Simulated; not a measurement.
# Is this ZnCd3Te4 structure a true minimum?

It was reached by relaxing an invented guess, and it needn't be the stable form of this composition.

Method: DFT PBE, scalar-relativistic, plane waves, PAW. Plane waves to 420 eV, a k mesh through Γ of 4×4×4 on the computed 8-atom cell and Gaussian smearing (0.02 eV); no spin polarisation.

The cell below (8 atoms, space group P-43m (No. 215)) is relaxed within its symmetry.

```
CELL_PARAMETERS angstrom
6.50740 0.00000 0.00000
0.00000 6.50740 0.00000
0.00000 0.00000 6.50740
ATOMIC_POSITIONS crystal
Zn 0.00000 0.00000 0.00000
Cd 0.00000 0.50000 0.50000
Cd 0.50000 0.00000 0.50000
Cd 0.50000 0.50000 0.00000
Te 0.76033 0.76033 0.23967
Te 0.76033 0.23967 0.76033
Te 0.23967 0.76033 0.76033
Te 0.23967 0.23967 0.23967
```

For the test it was strained at random (σ = 1.5 % a component), the atoms were moved at random (σ = 0.15 Å), and all was relaxed again on a coarse 2×2×2 mesh (in the run’s order of axes) with 0.10 eV smearing, with no symmetry imposed.

These runs have no spin–orbit coupling, which can matter for Te.

Q: Is the structure stable against such a distortion?

A: It returns, within 1 meV/atom of the unmoved cell on that mesh and with the same symmetry when read at 0.1 Å (P1 at 0.01 Å, so small strains and shifts remain). So it is stable against the distortions that fit this cell and that this random move excites. Modes that don't fit the cell aren't tested.

Wall time of the runs with 8 atoms in the input, where recorded: PBE single point, 6.1 s; PBE cell relaxation (2 runs), 79 to 89 s each. They ran on one thread of Intel Xeon at 2.7 GHz. Launch command: `dft run input.yaml --threads 1 --pin off --max-ram 2560MiB --backend cpu --events-out ev --progress --plain --runs-dir out`. This isn't a like-for-like benchmark. The hosts were shared with other jobs. The program was a development build.
